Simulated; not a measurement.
Mg₃ZnTe₄: competing structures

Computed with DFT PBE, scalar-relativistic, plane waves, PAW. All cells share a 420 eV cutoff and Γ-centred k meshes spaced at most about 0.3 Å⁻¹ (about 0.25 or finer for metals, 2π included). No spin polarisation.

Formation energies are uncorrected and refer to the elements' standard structures at the same level.

Temperature and zero-point effects are left out. Larger cells and other orderings weren't all tried, so the list isn't exhaustive. These runs have no spin–orbit coupling, which can matter for Te. Kohn–Sham gaps at this level usually fall short of measured ones. The missing spin–orbit coupling can work the other way here. The reference form of Te is held partly by dispersion forces, which this level lacks.

Invented guesses were relaxed alike, and ends that match in structure were merged. ΔE counts from the first row. Coordination counts Te atoms around Mg and Zn (those within 1.25 times the shortest such distance or 1.15 times the sum of covalent radii). The ends were matched against large subsets of the Crystallography Open Database and the Materials Project, so a missing match doesn't prove that a structure is unreported.

| # | reached from | type and space group | atoms | Å³/atom | coordination | ΔE (meV/atom) | gap on mesh (eV) | in databases |
| --- | --- | --- | --- | --- | --- | --- | --- | --- |
| 1 | Mg and Zn ordered on zinc blende sites | P-4m2 (No. 115) | 8 | 33.2 | Mg 4, Zn 4 | 0 | 1.82 | no match |
| 2 | Mg and Zn ordered on wurtzite sites | P3m1 (No. 156) | 8 | 33.2 | Mg 4, Zn 4 | 3 | 1.48 | no match |
| 3 | Mg and Zn ordered on rock salt sites | Pm-3m (No. 221) | 8 | 26.1 | Mg 6, Zn 6 | 129 | 0.00 | no match |

The lowest: Space group P-4m2 (No. 115), tetragonal, a = 4.533 Å, c = 12.924 Å. Mg on a site of symmetry 2mm is surrounded by 4 Te at 2.81 Å; Mg on a site of symmetry -4m2 is surrounded by 4 Te at 2.81 Å; Zn is surrounded by 4 Te at 2.71 Å; Te on its first site is surrounded by 4 Mg at 2.81 Å; Te on its second site is surrounded by 2 Zn at 2.71 Å and 2 Mg at 2.81 Å. Its energy over the elements is −0.768 eV/atom. Whether it is stable depends on the other phases of the system, which aren't compared here. An observed structure of this formula, if there is one, may be missing.

```
CELL_PARAMETERS angstrom
4.53318 0.00000 0.00000
0.00000 4.53318 0.00000
0.00000 0.00000 12.92369
ATOMIC_POSITIONS crystal
Mg 0.00000 0.00000 0.75663
Mg 0.50000 0.50000 0.50000
Mg 0.00000 0.00000 0.24337
Zn 0.50000 0.50000 0.00000
Te 0.50000 0.00000 0.62834
Te 0.00000 0.50000 0.37166
Te 0.50000 0.00000 0.11486
Te 0.00000 0.50000 0.88514
```

The second: Space group P3m1 (No. 156), trigonal, a = 4.538 Å, c = 14.911 Å. Mg on its first site is surrounded by 4 Te at 2.80–2.83 Å; Mg on its second site has 4 Te at 2.79–2.82 Å; Zn has 4 Te at 2.69–2.75 Å; Te on its first site is surrounded by 3 Zn at 2.75 Å and 1 Mg at 2.83 Å; 4 more sites not described. Counting Te atoms around Mg and Zn, the first and the second both have Mg 4, Zn 4. Shaken at random and relaxed again, row 1 came back. Cells without such a test can be saddle points. Some structure types and database cells were kept out of the candidates from the start, so a known form may be missing.
